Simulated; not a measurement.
Start of a relaxation, O put at a bridge La-La site (LaHg, Pm-3m (No. 221)):

```yaml
crystal:
  lattice:
    - [3.83700, 0.00000, 0.00000]
    - [0.00000, 3.83700, 0.00000]
    - [0.00000, 0.00000, 24.75550]
  atoms:
    - { symbol: Hg, position: [0.50000, 0.50000, 0.34336] }
    - { symbol: La, position: [0.00000, 0.00000, 0.42086] }
    - { symbol: Hg, position: [0.50000, 0.50000, 0.50217] }
    - { symbol: La, position: [0.00000, 0.00000, 0.57151] }
    - { symbol: O, position: [0.00000, 0.50000, 0.65069] }
```

Theory: DFT PBEsol, scalar-relativistic, plane waves, PAW. Settings: cutoff 420 eV, Γ-centred mesh 8×8×1 on the computed 5-atom cell, Gaussian smearing of 0.10 eV; no spin polarisation. The cell repeats along c with a dipole correction in the vacuum.

Atoms 1, 2 (counted from 1) are held. The cell is fixed. Force threshold 0.03 eV/Å.

```csv
step,E − E_final (eV),largest force (eV/Å)
1,3.780,5.266
2,1.927,5.034
3,0.416,2.802
4,0.037,0.816
5,0.001,0.091
6,0.000,0.008
```

**Question.** What is the final structure?

**Answer.** 
```
CELL_PARAMETERS angstrom
3.83700 0.00000 0.00000
0.00000 3.83700 0.00000
0.00000 0.00000 24.75550
ATOMIC_POSITIONS crystal
Hg 0.50000 0.50000 0.34336
La 0.00000 0.00000 0.42086
Hg 0.50000 0.50000 0.49419
La 0.00000 0.00000 0.58839
O 0.00000 0.50000 0.62581
```

Spin-orbit coupling is left out, which matters for the bands of heavy elements. The CsCl structure is a prototype's; whether LaHg takes it wasn't checked.

Wall-clock times: PBEsol cell relaxation (2 atoms), 2.9 s; PBEsol relaxation (5 atoms), 72 s. They ran on 4 threads of Arm Neoverse V2. Launch command: `dft run input.yaml --threads 4 --pin off --max-ram 10240MiB --backend cpu --events-out ev --progress --plain --runs-dir out`. Each time covers all that its run computed. The hosts were shared with other jobs. The program was a development build.
